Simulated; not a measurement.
Computed with an electronic-structure code, DFT PBE, scalar-relativistic, plane waves, PAW. All cells share a 420 eV cutoff and Γ-centred k meshes spaced at most about 0.3 Å⁻¹ (about 0.25 or finer for metals, 2π included). No spin polarisation.

Temperature and zero-point effects are left out.

Two relaxed structures of TaB3Mo2:

1.

```
Ta B Mo
1.0
     3.18108    0.00000    0.00000
    -1.59054    2.75490    0.00000
     0.00000    0.00000    7.81747
Ta B Mo
1 3 2
Cartesian
  0.0000 0.0000 0.0000
  1.5905 0.9183 1.3543
  0.0000 1.8366 6.4632
  0.0000 0.0000 3.9087
  1.5905 0.9183 5.1921
  0.0000 1.8366 2.6254
```

2.

```
Ta B Mo
1.0
     5.18766    0.00000    0.00000
    -2.59383    4.49265    0.00000
     0.00000    0.00000    3.16006
Ta B Mo
1 3 2
Direct
  0.00000 0.00000 0.00000
  0.50000 0.50000 0.50000
  0.50000 0.00000 0.50000
  0.00000 0.50000 0.50000
  0.66667 0.33333 0.00000
  0.33333 0.66667 0.00000
```

Question: Which is lower in energy, and by how much?

Answer: Cell 1 is lower, by 0.66 eV/atom. Cell 1 has space group P-3m1 (No. 164), 11.4 Å³/atom and no gap on its mesh; cell 2 has space group P6/mmm (No. 191), 12.3 Å³/atom and no gap. Counting B atoms around Mo and Ta (those within 1.25 times the shortest such distance or 1.15 times the sum of covalent radii; the shortest distance is added where it is long for a bond), cell 1 has Ta 6, Mo 6 and cell 2 has Ta 12 from 3.0 Å, Mo 6. The denser one is the lower, and pressure would at first widen the difference. In cell 1, Ta is surrounded by 6 B at 2.28 Å, 6 Ta at 3.18 Å and 6 Mo at 3.20 Å; B on a site of symmetry 3m is surrounded by 3 Mo at 2.23 Å and 3 Ta at 2.28 Å; Mo has 6 B at 2.23–2.24 Å, 9 Mo at 3.16–3.18 Å and 3 Ta at 3.20 Å; 1 more site not described. In cell 2, Ta has 6 Mo at 3.00 Å, 12 B at 3.04 Å and 2 Ta at 3.16 Å; B has 4 Mo at 2.18 Å, 4 B at 2.59 Å and 4 Ta at 3.04 Å; Mo has 6 B at 2.18 Å, 3 Ta at 3.00 Å and 5 Mo at 3.00–3.16 Å. Both come from invented guesses. Shaken at random and relaxed again, cell 1 came back.

These runs have no spin–orbit coupling, which can matter for Ta. Cells without such a test can be saddle points.
